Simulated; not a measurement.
## Trial structures of HfGe3W2: starts and ends

Theory: DFT PBE, scalar-relativistic, plane waves, PAW. Settings: cutoff 420 eV, Γ-centred meshes spaced at most about 0.3 Å⁻¹, and about 0.25 Å⁻¹ or finer for metals (2π included), Gaussian smearing. No spin polarisation in the final relaxations.

Each guess was relaxed in cell and atoms at zero pressure, within the symmetry of its start. All energies are static (0 K, no zero-point motion). Coordination counts Ge atoms around Hf and W (those within 1.25 times the shortest such distance or 1.15 times the sum of covalent radii, 1.27 where that leaves under three; a plus sign parts nearer from farther groups; the shortest distance is added where it exceeds 1.18 times the sum of covalent radii; a slash parts the counts of unlike sites).

| guess | made from | start group | V start (Å³/atom) | end group | V end (Å³/atom) | coordination at the end | gap on mesh (eV) | E over the lowest end (meV/atom) |
| --- | --- | --- | --- | --- | --- | --- | --- | --- |
| 1 | random cell | P4/mmm | 20.8 | P4/mmm | 29.5 | Hf 2, W 2+4 | 0 | 1183 |
| 2 | SrCu2O3 type | Cmmm | 17.8 | Cmmm | 18.2 | Hf 8, W 4 | 0 | 267 |
| 3 | random cell | P4/mmm | 21.2 | P4/mmm | 22.4 | Hf 8 from 3.6 Å, W 2/4 | 0 | 917 |
| 4 | HfCo3B2 type | P6/mmm | 17.3 | ? | ? | ? | ? | ? |
| 5 | LaNi3Rh2 type | Cmmm | 19.4 | Cmmm | 17.6 | Hf 6+4, W 6 | 0 | 0 |

Guess 4 as it starts:

```yaml
crystal:
  lattice:
    - [5.76209, 0.00000, 0.00000]
    - [-2.88104, 4.99011, 0.00000]
    - [0.00000, 0.00000, 3.61440]
  atoms:
    - { symbol: Hf, position: [0.00000, 0.00000, 0.00000] }
    - { symbol: Ge, position: [0.50000, 0.00000, 0.50000] }
    - { symbol: Ge, position: [0.50000, 0.50000, 0.50000] }
    - { symbol: Ge, position: [0.00000, 0.50000, 0.50000] }
    - { symbol: W, position: [0.33333, 0.66667, 0.00000] }
    - { symbol: W, position: [0.66667, 0.33333, 0.00000] }
```

Task: Predict the end of this guess and its energy over the lowest end.

Result: It ends in space group P6/mmm (No. 191), with a = 5.342 Å, c = 4.247 Å, 17.5 Å³/atom and no gap. It lies 39 meV/atom over the lowest end, above guess 5 and below guess 2. Counting Ge atoms around Hf and W, this end has Hf 12, W 6 and the lowest (guess 5) has Hf 6+4, W 6.

```
Hf Ge W
1.0
     5.34208    0.00000    0.00000
    -2.67104    4.62638    0.00000
     0.00000    0.00000    4.24699
Hf Ge W
1 3 2
Direct
  0.00000 0.00000 0.00000
  0.50000 0.00000 0.50000
  0.50000 0.50000 0.50000
  0.00000 0.50000 0.50000
  0.33333 0.66667 0.00000
  0.66667 0.33333 0.00000
```

Energies over the elements count from the elements' standard structures at the same level, with no fitted energy shifts.

Task: Is the lowest end bound against the elements?

Result: No: its formation energy is +0.24 eV/atom. A positive value: parting into the elements would lower its energy.

These runs have no spin–orbit coupling, which can matter for Hf and W. A magnetic state wasn't ruled out in cells without spin, among them P4/mmm at 29.5 Å³/atom. Cells relaxed within their symmetry can be saddle points. A lower structure may well exist outside this small set. Some types were kept out of the candidates beforehand, so the set may lack a known form.

Time and hardware: 5 of the runs behind this (PBE cell relaxation; inputs of 6 atoms) took 2.5 to 8 min of wall time each (median 3.4 min), on one thread of Arm Neoverse V1. Launch command: `dft run input.yaml --threads 1 --pin off --max-ram 2560MiB --backend cpu --events-out ev --progress --plain --runs-dir out`. The hosts were shared, and the program was a development build.
